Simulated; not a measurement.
The cell is GeSe as a GeS-type puckered monolayer; cell and atoms were relaxed with r2SCAN. In-plane lattice: a = 4.727 Å, b = 3.767 Å, γ = 90.0°; thickness between the outer nuclei 2.60 Å. Ge is surrounded by 3 Se at 2.53–2.56 Å; Se is surrounded by 3 Ge at 2.53–2.56 Å.

4 runs of a PAW code on this cell differ in the functional (and in the settings that go with it). Levels are in eV from each run's valence top; v1 is the last filled band, c1 the first empty one.

Run A, mean stress +0.8 N/m (compression positive):

| point | v2 | v1 | c1 | c2 |
| --- | --- | --- | --- | --- |
| Γ | -1.22 | -0.09 | 1.61 | 2.76 |
| X | -0.40 | -0.40 | 2.02 | 2.02 |
| S | -1.12 | -1.12 | 3.22 | 3.22 |
| Y | -1.14 | -1.14 | 1.65 | 1.65 |

Run B, mean stress -0.1 N/m (compression positive):

| point | v2 | v1 | c1 | c2 |
| --- | --- | --- | --- | --- |
| Γ | -1.40 | -0.15 | 2.23 | 3.41 |
| X | -0.39 | -0.39 | 2.64 | 2.64 |
| S | -1.29 | -1.29 | 3.94 | 3.94 |
| Y | -1.25 | -1.25 | 2.26 | 2.26 |

Run C, mean stress 0.0 N/m (compression positive):

| point | v2 | v1 | c1 | c2 |
| --- | --- | --- | --- | --- |
| Γ | -1.33 | -0.11 | 1.87 | 3.11 |
| X | -0.38 | -0.38 | 2.33 | 2.33 |
| S | -1.18 | -1.18 | 3.53 | 3.53 |
| Y | -1.17 | -1.17 | 1.95 | 1.95 |

Run D, mean stress -1.6 N/m (compression positive):

| point | v2 | v1 | c1 | c2 |
| --- | --- | --- | --- | --- |
| Γ | -1.19 | -0.07 | 1.57 | 2.69 |
| X | -0.41 | -0.41 | 1.93 | 1.93 |
| S | -1.10 | -1.10 | 3.16 | 3.16 |
| Y | -1.15 | -1.15 | 1.56 | 1.56 |

**Question.** Match the runs to LDA, PBE, r2SCAN, HSE06.

**Answer.** A is PBE, B is HSE06, C is r2SCAN, D is LDA. In order of the gap: LDA 1.42, PBE 1.51, r2SCAN 1.80, HSE06 2.09 eV.

The calculation is spin-unpolarised, and the structure need not be a phase that has been made.

The runs are scalar-relativistic, without spin-orbit coupling.

The stress of a hybrid is loosely converged in these runs.

The meshes of the hybrids are coarse, so their gaps aren't converged to the digits shown.
